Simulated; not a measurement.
All numbers below come from an electronic-structure code, DFT PBE, scalar-relativistic, plane waves, PAW. Cutoff 420 eV, Γ-centred meshes of about 0.25 Å⁻¹ or finer for metals and 0.3 Å⁻¹ for insulators (2π included), Gaussian smearing. No spin polarisation.

This relaxed KPd2Se2I cell comes from a structure search over trial cells.

```yaml
crystal:
  lattice:
    - [-2.41987, 2.41987, 7.34154]
    - [2.41987, -2.41987, 7.34154]
    - [2.41987, 2.41987, -7.34154]
  atoms:
    - { symbol: K, position: [0.00000, 0.00000, 0.00000] }
    - { symbol: Pd, position: [0.30351, 0.30351, 0.00000] }
    - { symbol: Pd, position: [0.69649, 0.69649, 0.00000] }
    - { symbol: Se, position: [0.25000, 0.75000, 0.50000] }
    - { symbol: Se, position: [0.75000, 0.25000, 0.50000] }
    - { symbol: I, position: [0.50000, 0.50000, 0.00000] }
```

Wave vectors count in units of this cell's reciprocal vectors.

Task: Does it survive phonon and random-displacement tests?

Result: No. The phonons at Γ go imaginary, to 57i cm⁻¹ at q = (0.00, 0.00, 0.00). (Phonon run: 10×10×10 k mesh, Gaussian smearing of 0.10 eV.) With atoms moved at random and symmetry off, it falls by 17 meV/atom into I4mm (No. 107). Conventional cell: a = 4.779 Å, c = 15.088 Å. K is surrounded by 4 I at 3.53 Å, 1 Pd at 3.66 Å, 4 Se at 3.69 Å and 4 Pd at 3.90 Å; around Pd on its first site lie 4 Se at 2.54 Å, 1 I at 2.94 Å, 4 Pd at 3.79 Å and 4 K at 3.90 Å; Se is surrounded by 4 Pd at 2.54 Å, 4 Se at 3.38 Å and 2 K at 3.69 Å; I is surrounded by 2 Pd at 2.88–2.94 Å and 4 K at 3.53 Å; 1 more site not described.

```cif
data_structure
_symmetry_space_group_name_H-M 'P 1'
_symmetry_Int_Tables_number 1
_cell_length_a 8.2664
_cell_length_b 8.2664
_cell_length_c 8.2664
_cell_angle_alpha 146.394
_cell_angle_beta 146.394
_cell_angle_gamma 48.262
_cell_volume 172.32
loop_
_atom_site_label
_atom_site_type_symbol
_atom_site_fract_x
_atom_site_fract_y
_atom_site_fract_z
_atom_site_occupancy
K1 K 0.05554 0.05554 0.00000 1
Pd1 Pd 0.68407 0.68407 0.00000 1
Pd2 Pd 0.29821 0.29821 0.00000 1
Se1 Se 0.74185 0.24185 0.50000 1
Se2 Se 0.24185 0.74185 0.50000 1
I1 I 0.48903 0.48903 0.00000 1
```

These runs have no spin–orbit coupling, which can matter for I. Phonons of metals hang on the k mesh and the smearing.

Wall-clock times, where recorded: PBE cell relaxation (2 runs, 6 atoms), 67 s to 2.4 min each on 1 to 4 threads; PBE phonon run, 8.5 min on 3 threads. They ran on Intel Xeon 6975P-C (Granite Rapids). Launch command of the longest: `dft run input.yaml --threads 3 --pin off --max-ram 7680MiB --backend cpu --events-out ev --progress --plain --runs-dir out`. Each time covers all that its run computed. The hosts were shared with other jobs. The program was a development build.
